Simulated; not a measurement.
Method: DFT PBE, scalar-relativistic, plane waves, PAW. All cells share a 420 eV cutoff and Γ-centred k meshes spaced at most about 0.3 Å⁻¹ (about 0.25 or finer for metals, 2π included). No spin polarisation.

Each guess is relaxed in cell and atoms at zero pressure, on a coarse mesh first where it starts far from rest and then on a converged one. The steps can't lower the symmetry of the start, but it can rise. Energies are static (0 K, no zero-point motion).

Two unrelaxed guesses for Ga4AsN3:

A.

```
Ga As N
1.0
     3.57213    0.00000    0.00000
     0.00000    3.57213    0.00000
     0.00000    0.00000   10.10351
Ga As N
4 1 3
Direct
  0.00000 0.00000 0.00000
  0.50000 0.50000 0.25000
  0.00000 0.00000 0.50000
  0.50000 0.50000 0.75000
  0.50000 0.50000 0.50000
  0.00000 0.00000 0.75000
  0.50000 0.50000 0.00000
  0.00000 0.00000 0.25000
```

B.

```
Ga As N
1.0
     5.05176    0.00000    0.00000
     0.00000    5.05176    0.00000
     0.00000    0.00000    5.05176
Ga As N
4 1 3
Direct
  0.25000 0.75000 0.25000
  0.25000 0.25000 0.75000
  0.75000 0.75000 0.75000
  0.75000 0.25000 0.25000
  0.00000 0.00000 0.00000
  0.00000 0.50000 0.50000
  0.50000 0.50000 0.00000
  0.50000 0.00000 0.50000
```

Task: Do they relax into the same structure? If not, which is lower?

Result: No. B ends lower, by 0.49 eV/atom. A: P4/mmm at 16.1 Å³/atom → P4/mmm at 12.7 Å³/atom; B: P-43m at 16.1 Å³/atom → P-43m at 14.3 Å³/atom. Counting As or N atoms around Ga (for each partner element, those within 1.25 times its shortest distance or 1.15 times the sum of covalent radii, where it is the nearest in units of that sum or under 1.3; a plus sign parts groups by distance over the sum of covalent radii; a slash parts the counts of unlike sites), the end of A has Ga 4/2+4 and the end of B has Ga 4. End of A. Conventional cell: a = 3.349 Å, c = 9.063 Å. Ga on a site of symmetry 4/mmm has 2 N at 1.99 Å and 4 N at 2.37 Å; As is surrounded by 4 Ga at 2.37 Å and 2 Ga at 2.59 Å; N on a site of symmetry 4mm has 1 Ga at 1.99 Å, 4 Ga at 2.37 Å and 1 Ga at 2.54 Å; 3 more sites not described. End of B. Conventional cell: a = 4.860 Å. Ga is surrounded by 3 N at 2.05 Å and 1 As at 2.30 Å; around As lie 4 Ga at 2.30 Å; N has 4 Ga at 2.05 Å.

Ends held by symmetry can be saddle points. Neither end is the lowest form computed: that has As and N ordered on zinc blende sites, space group P-4m2 (No. 115) and lies 63 meV/atom below the better end. Some candidate types were left out of the draw beforehand, so a known form may be missing.
